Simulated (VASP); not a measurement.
# W4C3 in VASP: relaxation of the atoms with PBE+D3(BJ)

Aim: the relaxation of the atoms of W4C3 with PBE+D3(BJ).

All numbers are computed with VASP 6.6.1; they aren't measurements. Logs are shortened: lines on timing, memory, paths and dates and some standing lists are left out, and cuts for length are marked.

**1. Starting point**

The cell holds a slab with vacuum, 7 atoms: a = 2.905 Å, b = 2.905 Å, c = 30.468 Å, α = 90.00°, β = 90.00°, γ = 120.00°.

The cell was built by a generator and needn't be a form met in nature.

**2. Relaxation of the atoms, PBE+D3(BJ)**

INCAR

```
SYSTEM = W4C3
  ALGO = Normal
  DIPOL = 0.5 0.5 0.500
  EDIFF = 1E-6
  EDIFFG = -0.02
  ENCUT = 520
  GGA = PE
  IBRION = 2
  IDIPOL = 3
  ISIF = 2
  ISMEAR = 1
  IVDW = 12
  KPAR = 2
  LASPH = .True.
  LCHARG = .False.
  LDIPOL = .True.
  LREAL = .False.
  LWAVE = .False.
  NELM = 120
  NSW = 90
  PREC = Accurate
  SIGMA = 0.1
```

KPOINTS

```
k-points
0
Gamma
  13 13 1
  0 0 0
```

POSCAR

```
W4C3
1.0
    1.4523382500      2.5155236700      0.0000000000
   -2.9046765000      0.0000000000      0.0000000000
    0.0000000000      0.0000000000     30.4679631100
W C
4 3
Selective dynamics
Direct
    0.0000000000      0.0000000000      0.3604486500  F F F
    0.0000000000      0.0000000000      0.4534828800  T T T
    0.0000000000      0.0000000000      0.5465171200  T T T
    0.0000000000      0.0000000000      0.6395513500  T T T
    0.6666670000      0.3333330000      0.4069657700  T T T
    0.6666670000      0.3333330000      0.5000000000  T T T
    0.6666670000      0.3333330000      0.5930342300  T T T
```

Potentials or basis: VASP PAW PBE potentials, release 64 (W_sv, C).

Command:

```
$ cat potpaw_PBE.64/W_sv/POTCAR potpaw_PBE.64/C/POTCAR > POTCAR
$ mpirun -np 2 vasp_std > vasp.out
```

OUTCAR:

```text
SYSTEM = W4C3
   EDIFF = 1E-6
   EDIFFG = -0.02
   ENCUT = 520
   GGA = PE
   IBRION = 2
   ISIF = 2
   ISMEAR = 1
   IVDW = 12
   LASPH = .True.
   LREAL = .False.
   NELM = 120
   NSW = 90
   PREC = Accurate
 IVDW          = 12

 ion  position               nearest neighbor table
   1  0.000  0.000  0.360-   5 2.20   5 2.20   5 2.20   2 2.83
   2  0.000  0.000  0.453-   5 2.20   6 2.20   5 2.20   5 2.20   6 2.20   6 2.20   1 2.83   3 2.83

   3  0.000  0.000  0.547-   7 2.20   6 2.20   7 2.20   7 2.20   6 2.20   6 2.20   4 2.83   2 2.83

   4  0.000  0.000  0.640-   7 2.20   7 2.20   7 2.20   3 2.83
   5  0.667  0.333  0.407-   2 2.20   1 2.20   2 2.20   2 2.20   1 2.20   1 2.20
   6  0.667  0.333  0.500-   2 2.20   3 2.20   2 2.20   3 2.20   2 2.20   3 2.20
   7  0.667  0.333  0.593-   3 2.20   4 2.20   3 2.20   3 2.20   4 2.20   4 2.20

  LATTYP: Found a hexagonal cell.
 ALAT       =     2.9046765270
 C/A-ratio  =    10.4892792111

  Lattice vectors:

 A1 = (   1.4523382500,   2.5155236700,   0.0000000000)
 A2 = (  -2.9046765000,   0.0000000000,   0.0000000000)
 A3 = (   0.0000000000,   0.0000000000,  30.4679631100)

Analysis of symmetry for initial positions (statically):
=====================================================================
 Subroutine PRICEL returns:
 Original cell was already a primitive cell.

 Routine SETGRP: Setting up the symmetry group for a
 hexagonal supercell.

 Subroutine GETGRP returns: Found 12 space group operations
 (whereof 12 operations were pure point group operations)
 out of a pool of 24 trial point group operations.

The static configuration has the point symmetry D_3h.

Analysis of symmetry for dynamics (positions and initial velocities):
=====================================================================
 Subroutine PRICEL returns:
 Original cell was already a primitive cell.

 Routine SETGRP: Setting up the symmetry group for a
 hexagonal supercell.

 Subroutine GETGRP returns: Found 12 space group operations
 (whereof 12 operations were pure point group operations)
 out of a pool of 24 trial point group operations.

The dynamic configuration has the point symmetry D_3h.

Analysis of constrained symmetry for selective dynamics:
=====================================================================
 Subroutine PRICEL returns:
 Original cell was already a primitive cell.

 Routine SETGRP: Setting up the symmetry group for a
 hexagonal supercell.

 Subroutine GETGRP returns: Found  6 space group operations
 (whereof  6 operations were pure point group operations)
 out of a pool of 24 trial point group operations.

The constrained configuration has the point symmetry C_3v.

 Subroutine INISYM returns: Found  6 space group operations
 (whereof  6 operations are pure point group operations),
 and found     1 'primitive' translations

----------------------------------------------------------------------------------------

                                     Primitive cell

  volume of cell :     222.6228

  direct lattice vectors                    reciprocal lattice vectors
     1.452338250  2.515523670  0.000000000     0.000000000  0.397531541  0.000000000
    -2.904676500  0.000000000  0.000000000    -0.344272417  0.198765770  0.000000000
     0.000000000  0.000000000 30.467963110     0.000000000  0.000000000  0.032821360

  length of vectors
     2.904676527  2.904676500 30.467963110     0.397531541  0.397531544  0.032821360

  position of ions in fractional coordinates (direct lattice)
     0.000000000  0.000000000  0.360448650
     0.000000000  0.000000000  0.453482880
     0.000000000  0.000000000  0.546517120
     0.000000000  0.000000000  0.639551350
     0.666667000  0.333333000  0.406965770
     0.666667000  0.333333000  0.500000000
     0.666667000  0.333333000  0.593034230

  ion indices of the primitive-cell ions
   primitive index   ion index
                 1           1
                 2           2
                 3           3
                 4           4
                 5           5
                 6           6
                 7           7

----------------------------------------------------------------------------------------

 KPOINTS: k-points

Automatic generation of k-mesh.
 Grid dimensions read from file:
 generate k-points for:   13   13    1

 Generating k-lattice:

  Cartesian coordinates                     Fractional coordinates (reciprocal lattice)
     0.000000000  0.030579349  0.000000000     0.076923077  0.000000000  0.000000000
    -0.026482494  0.015289675  0.000000000     0.000000000  0.076923077  0.000000000
     0.000000000  0.000000000  0.032821360     0.000000000  0.000000000  1.000000000

  Length of vectors
     0.030579349  0.030579350  0.032821360

  Shift w.r.t. Gamma in fractional coordinates (k-lattice)
     0.000000000  0.000000000  0.000000000

 Subroutine IBZKPT returns following result:
 ===========================================

 Found     21 irreducible k-points:

 Following reciprocal coordinates:
            Coordinates               Weight
  0.000000  0.000000  0.000000      1.000000
  0.076923  0.000000  0.000000      6.000000
  0.153846  0.000000  0.000000      6.000000
  0.230769  0.000000  0.000000      6.000000
  0.307692  0.000000  0.000000      6.000000
  0.384615  0.000000  0.000000      6.000000
[... 13 lines left out ...]
  0.384615  0.230769  0.000000      6.000000
  0.307692  0.307692  0.000000      6.000000
   k-points           NKPTS =     21   k-points in BZ     NKDIM =     21   number of bands    NBANDS=     40
   number of dos      NEDOS =    301   number of ions     NIONS =      7
   total plane-waves  NPLWV = 138240
   dimension x,y,z NGX =    24 NGY =   24 NGZ =  240
   dimension x,y,z NGXF=    48 NGYF=   48 NGZF=  480
   ions per type =               4   3
   NGX,Y,Z   is equivalent  to a cutoff of  13.74, 13.74, 13.10 a.u.
   NGXF,Y,Z  is equivalent  to a cutoff of  27.47, 27.47, 26.19 a.u.
 SYSTEM =  W4C3
   PREC   = accura    normal or accurate (medium, high low for compatibility)
   ISTART =      0    job   : 0-new  1-cont  2-samecut
   ICHARG =      2    charge: 1-file 2-atom 10-const
   ISPIN  =      1    spin polarized calculation?
   LNONCOLLINEAR =      F non collinear calculations
   LSORBIT =      F    spin-orbit coupling
   LASPH  =      T    aspherical Exc in radial PAW
   ENCUT  =  520.0 eV  38.22 Ry    6.18 a.u.   5.40  5.40 56.65*2*pi/ulx,y,z
   NELM   =    120;   NELMIN=  2; NELMDL= -5     # of ELM steps
   EDIFF  = 0.1E-05   stopping-criterion for ELM
   LREAL  =      F    real-space projection
   EDIFFG = -.2E-01   stopping-criterion for IOM
   NSW    =     90    number of steps for IOM
   IBRION =      2    ionic relax: 0-MD 1-quasi-New 2-CG
   NFREE  =      1    steps in history (QN), initial steepest desc. (CG)
   ISIF   =      2    stress and relaxation
   ISYM   =      2    0-nonsym 1-usesym 2-fastsym
   POTIM  = 0.5000    time-step for ionic-motion
   TEBEG  =    0.0;   TEEND  =   0.0 temperature during run
   PSTRESS=    0.0 pullay stress
   NELECT =      68.0000    total number of electrons
   NUPDOWN=      -1.0000    fix difference up-down
   EMIN   =  10.00;   EMAX   =-10.00  energy-range for DOS
   EFERMI =   0.00;   METHOD = LEGACY
   ISMEAR =     1;   SIGMA  =   0.10  broadening in eV -4-tet -1-fermi 0-gaus
   EFERMI_NEDOS =   21; number of points for ismear=-14 and -15
   IALGO  =     38    algorithm
   IMIX   =      4    mixing-type and parameters
     AMIX     =   0.40;   BMIX     =  1.00
     AMIX_MAG =   1.60;   BMIX_MAG =  1.00
  volume/ion in A,a.u.               =      31.80       214.62
  Fermi-wavevector in a.u.,A,eV,Ry     =   1.102524  2.083468 16.538678  1.215559
  Thomas-Fermi vector in A             =   2.238968
   LORBIT       =      0    0 simple, 1 ext, 2 COOP (PROOUT), +10 PAW based schemes
   GGA     = PE    functional components
   LHFCALC =     F    Hartree Fock is set to
   AEXX    =    0.0000 exact exchange contribution
   IVDW    =    12    specifies the selected vdW correction
   LEPSILON=     F    determine dielectric tensor
   LRPA    =     F    only Hartree local field effects (RPA)
 conjugate gradient relaxation of ions
 non-spin polarized calculation
 Methfessel and Paxton  Order N= 1 SIGMA  =   0.10
  energy-cutoff  :      520.00
  volume of cell :      222.62
 maximum number of plane-waves:      6125
 NGX is ok and might be reduce to    24
   NGX = 11   NGY = 11   NGZ =113

--------------------------------------- Ionic step        1  -------------------------------------------

 number of electron      68.0000000 magnetization

 Free energy of the ion-electron system (eV)
  ---------------------------------------------------
  ext. energy  EPLUGINS =         0.00000000
  ---------------------------------------------------
  free energy    TOTEN  =       -77.22800493 eV

  energy without entropy =      -77.22908849  energy(sigma->0) =      -77.22836612

------------------------ aborting loop because EDIFF is reached ----------------------------------------

 Edisp (eV)   -2.68869

 E8    (eV) :    -1.2854

  FORCE on cell =-STRESS in cart. coord.  units (eV):
  Direction    XX          YY          ZZ          XY          YZ          ZX
  --------------------------------------------------------------------------------------
  -------------------------------------------------------------------------------------
  Total      -5.72002    -5.72002    -2.96197     0.00000     0.00000     0.00000
  in kB     -41.16597   -41.16597   -21.31682     0.00000     0.00000     0.00000
  external pressure =      -34.55 kB  Pullay stress =        0.00 kB
[... 112 lines left out ...]
  FREE ENERGIE OF THE ION-ELECTRON SYSTEM (eV)
  ---------------------------------------------------
  free  energy   TOTEN  =       -79.9592948619 eV

  energy  without entropy=      -79.9601854269  energy(sigma->0) =      -79.95959172

 vacuum level on the upper side and lower side of the slab       (xc-potential included)         0.001        -0.015

[... ionic steps 4 to 11 ...]

--------------------------------------- Ionic step       12  -------------------------------------------

 number of electron      67.9999999 magnetization

------------------------ aborting loop because EDIFF is reached ----------------------------------------

 Edisp (eV)   -2.69414

 E8    (eV) :    -1.2885
[... 75 lines left out ...]
  FREE ENERGIE OF THE ION-ELECTRON SYSTEM (eV)
  ---------------------------------------------------
  free  energy   TOTEN  =       -79.9696040689 eV

  energy  without entropy=      -79.9702935294  energy(sigma->0) =      -79.96983389

 dipolmoment           0.000000      0.000000      0.001430 electrons x Angstroem

--------------------------------------- Ionic step       14  -------------------------------------------

 number of electron      67.9999999 magnetization

 dipolmoment           0.000000      0.000000     -0.000073 electrons x Angstroem

 Free energy of the ion-electron system (eV)
  ---------------------------------------------------
  ext. energy  EPLUGINS =         0.00000000
  ---------------------------------------------------
  free energy    TOTEN  =       -77.27253094 eV

  energy without entropy =      -77.27319062  energy(sigma->0) =      -77.27275084

 E-fermi :   0.8981     XC(G=0):  -5.5447

 val. band max:        0.8597336450   @ k =   0.1538   0.0000   0.0000
 cond. band min:       0.9697623134   @ k =   0.0769   0.0769   0.0000
 fundamental gap:      0.1100286684
 Fermi energy:         0.8981490867

 k-point     1 :       0.0000    0.0000    0.0000
  band No.  band energies     occupation
      1     -73.4833      2.00000
      2     -73.4632      2.00000
      3     -73.2580      2.00000
      4     -73.2535      2.00000
      5     -38.1639      2.00000
      6     -37.9216      2.00000
[... 892 lines left out ...]
     39       3.6647      0.00000
     40       4.4892      0.00000

------------------------ aborting loop because EDIFF is reached ----------------------------------------

 vacuum level on the upper side and lower side of the slab       (xc-potential included)        -0.170        -0.164

 Edisp (eV)   -2.69728

 E8    (eV) :    -1.2900

  FORCE on cell =-STRESS in cart. coord.  units (eV):
  Direction    XX          YY          ZZ          XY          YZ          ZX
  --------------------------------------------------------------------------------------
  -------------------------------------------------------------------------------------
  Total      -5.11940    -5.11940    -0.03923     0.00000     0.00000     0.00000
  in kB     -36.84345   -36.84345    -0.28233     0.00000     0.00000     0.00000
  external pressure =      -24.66 kB  Pullay stress =        0.00 kB
[... 22 lines left out ...]
  FREE ENERGIE OF THE ION-ELECTRON SYSTEM (eV)
  ---------------------------------------------------
  free  energy   TOTEN  =       -79.9698097501 eV

  energy  without entropy=      -79.9704694296  energy(sigma->0) =      -79.97002964

 reached required accuracy - stopping structural energy minimisation

 vacuum level on the upper side and lower side of the slab         5.628         5.632
```

It took 11 min on 2 MPI ranks of Intel Xeon Platinum 8488C (Sapphire Rapids), shared host; peak memory 0.48 GiB.

Results:

```
Free energy                : -79.9698 eV
Energy gained by relaxing  : 7.6 meV/atom
Ionic steps                : 14
Band gap on the k mesh     : none (metal or under the smearing width)
Dispersion energy per atom : -0.385 eV
```

Step by step:
| step | energy change (eV) | largest force (eV/Å) | pressure (GPa) |
| --- | --- | --- | --- |
| 1 | 0.0000 | 0.9598 | -3.45 |
| 2 | -0.0376 | 0.5520 | -2.75 |
| 3 | -0.0426 | 0.5828 | -2.95 |
| 4 | -0.0471 | 0.3590 | -2.97 |
| 5 | -0.0472 | 0.3895 | -2.97 |
| 6 | -0.0491 | 0.2328 | -2.99 |
| 7 | -0.0491 | 0.2010 | -2.99 |
| 8 | -0.0502 | 0.1753 | -2.93 |
| 9 | -0.0507 | 0.1432 | -2.86 |
| 10 | -0.0515 | 0.1153 | -2.79 |
| 11 | -0.0522 | 0.0827 | -2.68 |
| 12 | -0.0523 | 0.0928 | -2.65 |
| 13 | -0.0529 | 0.0518 | -2.56 |
| 14 | -0.0531 | 0.0189 | -2.47 |

Final structure:
```
W C
1.0
     1.45234    2.51552    0.00000
    -2.90468    0.00000    0.00000
     0.00000    0.00000   30.46796
W C
4 3
Direct
  0.00000 0.00000 0.36045
  0.00000 0.00000 0.45227
  0.00000 0.00000 0.54553
  0.00000 0.00000 0.63732
  0.66667 0.33333 0.40511
  0.66667 0.33333 0.49892
  0.66667 0.33333 0.59271
```
